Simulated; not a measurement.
# Li2GeN: rattling a relaxed structure

The structure comes from a generated guess, relaxed at this level; another structure or a mixture of phases may lie lower.

All numbers below come from DFT PBE, scalar-relativistic, plane waves, PAW. Settings: cutoff 420 eV, Γ-centred mesh 10×10×6 on the computed 8-atom cell, Gaussian smearing of 0.10 eV; no spin polarisation.

The cell below (8 atoms, space group Cmcm (No. 63)) is relaxed within its symmetry.

```
CELL_PARAMETERS angstrom
1.69483 -5.79813 0.00000
1.69483 5.79813 0.00000
0.00000 0.00000 5.28147
ATOMIC_POSITIONS crystal
Li 0.81837 0.18163 0.98738
Li 0.18163 0.81837 0.48738
Li 0.18163 0.81837 0.01262
Li 0.81837 0.18163 0.51262
Ge 0.53120 0.46880 0.25000
Ge 0.46880 0.53120 0.75000
N 0.68929 0.31071 0.25000
N 0.31071 0.68929 0.75000
```

For the test it was strained at random (σ = 1.5 % a component), the atoms were moved at random (σ = 0.15 Å), and all was relaxed again on a coarse 6×4×6 mesh (in the run’s order of axes) with 0.20 eV smearing, with no symmetry imposed.

Q: Does it come back?

A: It doesn't return. The energy falls by 18 meV/atom on that mesh, the volume changes by -2.3 %, and the end has space group P2_1/m (No. 11) at a loose tolerance. Relaxed again on a 10×6×6 mesh with 0.10 eV smearing, the new structure lies 16 meV/atom below the first (mesh in the axes of the run's cell; the cell below is made exact in the group named). Space group P2_1/m (No. 11), monoclinic, a = 3.393 Å, b = 5.067 Å, c = 5.881 Å, β = 91.0°. Around Li lie 3 N at 2.04–2.08 Å and 3 Li at 2.32–2.41 Å; Ge has 1 N at 1.83 Å; N has 1 Ge at 1.83 Å and 6 Li at 2.04–2.08 Å.

```
Li Ge N
1.0
     3.39275    0.00000    0.00000
     0.00000    5.06721    0.00000
    -0.09823    0.00000    5.88018
Li Ge N
4 2 2
Cartesian
  2.4957 0.0598 2.1477
  0.7989 2.5934 3.7325
  0.7989 5.0075 3.7325
  2.4957 2.4738 2.1477
  2.5010 3.8004 5.5321
  0.7935 1.2668 0.3481
  2.4927 3.8004 3.7031
  0.8018 1.2668 2.1770
```

Wall time of the runs with 8 atoms in the input, where recorded: PBE single point, 6.1 s; PBE cell relaxation (3 runs), 2.3 to 4.3 min each. They ran on one thread of AMD EPYC 7R32 (Zen 2). Launch command: `dft run input.yaml --threads 1 --pin off --max-ram 2560MiB --backend cpu --events-out ev --progress --plain --runs-dir out`. Each time covers all that its run computed. The hosts were shared with other jobs. The program was a development build.
